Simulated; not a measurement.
Be:

```
Be
1.0
     2.02081    0.00000    0.00000
     0.00000    2.02081    0.00000
     0.00000    0.00000    2.66164
Be
1
Direct
  0.00000 0.00000 0.50000
```

The cell was built by a generator and needn't be a form met in nature.

| Quantity | Value |
| --- | --- |
| Program | unnamed code |
| Task | relaxation of cell and atoms |
| Functional | RPBE |
| Dispersion | D3(BJ) |
| Potentials or basis | built-in PAW |
| Cutoff | 420 eV (not typed: the program's choice for these potentials) |
| k mesh | 13 × 13 × 10 |
| Occupations | fermi-dirac, width 0.05 eV |
| Spin | no spin polarisation |

At the start: volume 10.87 Å³/atom.

**Question.** How do energy, volume and symmetry change on relaxing?

**Answer.** It ends after 8 steps and the volume is 8.31 Å³/atom (-23.5 %); space group P4/mmm (No. 123, to 0.05 Å).

The path:
```csv
step,energy change (eV),largest force (eV/Å),volume (Å³)
1,0.0000,0.0000,10.87
2,-0.0692,0.0000,10.02
3,-0.1255,0.0000,9.04
4,-0.1452,0.0000,8.47
5,-0.1461,0.0000,8.27
6,-0.1462,0.0000,8.31
7,-0.1462,0.0000,8.31
8,-0.1460,0.0000,8.31
```

Final structure:
```
Be
1.0
     1.91890    0.00000    0.00000
     0.00000    1.91890    0.00000
     0.00000    0.00000    2.25674
Be
1
Direct
  0.00000 0.00000 0.50000
```

Caveat: the volume moved by over 15 %; the plane-wave basis is chosen anew once the cell has moved, so the energies of steps on either side of that aren't comparable; pairwise dispersion overbinds metals, which lowers pressure and volume; the PAW data sets come from PBE, with cores solved anew for the run's functional, which leaves a small shift of forces and pressure.

The RPBE+D3(BJ) cell relaxation behind this took 3.3 s on 2 threads of Arm Neoverse V2, with a peak memory of 0.26 GiB. The command was `dft run input.yaml --threads 2 --pin off --max-ram 5632MiB --backend cpu --events-out ev --progress --plain --runs-dir out`. The host was shared with other jobs. The program was a development build.
